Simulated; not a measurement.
# ZnCu5 (Cu (100), 6 layers): a single-point run

Wanted: a converged single-point run for ZnCu5 (Cu (100), 6 layers), and a check of what comes out. The structure is shown as the input types it.

Program: an electronic-structure code. Level of theory: DFT, PBE, PAW with the program's default frozen-core files, scalar-relativistic. These are calculated values, not measurements.

## (1) The starting structure

It takes space group P4mm (No. 99, tetragonal). Conventional cell: a = 2.567 Å, b = 2.567 Å, c = 25.074 Å, α = 90.00°, β = 90.00°, γ = 90.00°. Cu (site symmetry 4mm) has 8 Cu at 2.53 to 2.57 Å as nearest neighbours. Cu (site symmetry 4mm) has 8 Cu at 2.53 to 2.57 Å and 4 Zn at 2.57 Å as nearest neighbours. Zn (site symmetry 4mm) has 4 Zn at 2.57 Å and 8 Cu at 2.57 Å as nearest neighbours. Cu (site symmetry 4mm) is surrounded by 8 Cu at 2.57 Å and 4 Zn at 2.57 Å. Cu (site symmetry 4mm) has 12 Cu at 2.53 to 2.57 Å as nearest neighbours.

Structure file:

```
CELL_PARAMETERS angstrom
2.56651 0.00000 0.00000
0.00000 2.56651 0.00000
0.00000 0.00000 25.07400
ATOMIC_POSITIONS crystal
Cu 0.25000 0.25000 0.32121
Cu 0.75000 0.75000 0.39125
Zn 0.25000 0.25000 0.46381
Cu 0.75000 0.75000 0.53619
Cu 0.25000 0.25000 0.60875
Cu 0.75000 0.75000 0.67879
```

## (2) The calculation

Input file input.yaml:

```yaml
crystal:
  lattice:
    - [2.5665139635, 0.0, 0.0]
    - [0.0, 2.5665139635, 0.0]
    - [0.0, 0.0, 25.074]
  atoms:
    - { symbol: Cu, position: [0.25, 0.25, 0.3212146121] }
    - { symbol: Cu, position: [0.75, 0.75, 0.3912517684] }
    - { symbol: Zn, position: [0.25, 0.25, 0.4638103355] }
    - { symbol: Cu, position: [0.75, 0.75, 0.5361897229] }
    - { symbol: Cu, position: [0.25, 0.25, 0.6087482445] }
    - { symbol: Cu, position: [0.75, 0.75, 0.6787853166] }
kpoints:
  mp_grid: { grid: [14, 13, 2] }
scf:
  occupations: { method: fermi_dirac, width: 0.1 }
  max_iter: 75
hamiltonian:
  xc: pbe
  pseudopotentials: { kind: paw }
output:
  forces: true
  stress: true
  eigenvalues: true
efield:
  axis: 3
  amplitude: 0
  dipole_correction: true
```

On the command line:

```console
$ dft run input.yaml --threads 2 --pin off --max-ram 4096MiB --backend cpu --events-out ev --progress --plain --runs-dir out
```

What happens when this is run?

The program finished normally, with warnings (symmetry narrowed by mesh). Its log warns: «crystal.symmetry: narrowed to the stabiliser of the k-point mesh — unitary ops 8 → 4; excluded 4 operations that carry a point of the 14×13×2 mesh (shift [0, 0 ...»

The suspect setting: kpoints.mp_grid.grid is [14, 13, 2]. What could go wrong: uneven k-mesh. The run converged, but that does not make its result sound.

To check: set kpoints.mp_grid.grid to [14, 14, 1].

Time and hardware: of two timed runs behind this (inputs of 6 atoms), the shorter needed 13 s of wall time and the longer 41 s, on 2 threads of Intel Xeon Platinum 8488C (Sapphire Rapids). The hosts were shared, and the program was a development build.
